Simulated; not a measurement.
## Two states of CoCl2

```
Co Cl
1.0
     3.57000    0.00000    0.00000
    -0.16648    5.87667    0.00000
     0.00000    0.00000   21.09952
Co Cl
3 6
Cartesian
  1.3905 5.8758 2.3692
  3.5206 0.1776 5.5658
  1.4804 0.0739 8.5924
  1.4064 1.2016 0.4271
  3.2520 1.4518 3.4030
  1.3733 1.4026 6.5522
  3.0668 4.5904 1.4720
  1.5450 4.6057 4.5018
  3.3234 4.3088 7.6935
```

Method: r2SCAN, with U = 3.3 eV and J = 0.66 eV on Co d (all-electron-ortho-atomic projectors); PAW, plane waves to 500 eV, 5×3×1 Γ-centred mesh, fermi-dirac occupations (width 0.1 eV), atoms fixed.

State A: Co1 up, Co2 down, Cl4 up (collinear spin). State B: Co1 up, Co2 up, Co3 up, Cl4 down (collinear spin).

Question: Which state is lower, and how do they differ?

Answer: State B is lower by 94.2 meV an atom at zero smearing.

```
state  free energy (meV/atom)  largest moment in a small sphere (μB)  net moment (μB/cell)  gap on mesh (eV)  pressure (GPa)  largest force (eV/Å)
    A                    93.8                                   2.62                  0.24             metal            -0.4                  3.09
    B                     0.0                                   2.59                  7.31             metal            -0.4                  3.01
```

Origin: a slab in vacuum, so it need not be a known compound. Caveats: the exchange-correlation potential is rough where the density is thin; another magnetic order, which this cell may not hold, can open a gap; the k mesh is coarse if the cell is a metal; atoms or cell far from equilibrium; stress is the mean over slab and vacuum.

Timing: of two timed runs behind this (inputs of 9 atoms), the shorter took 5.5 min of wall time and the longer 12 min, on 2 threads (processor not recorded). The program was a development build.
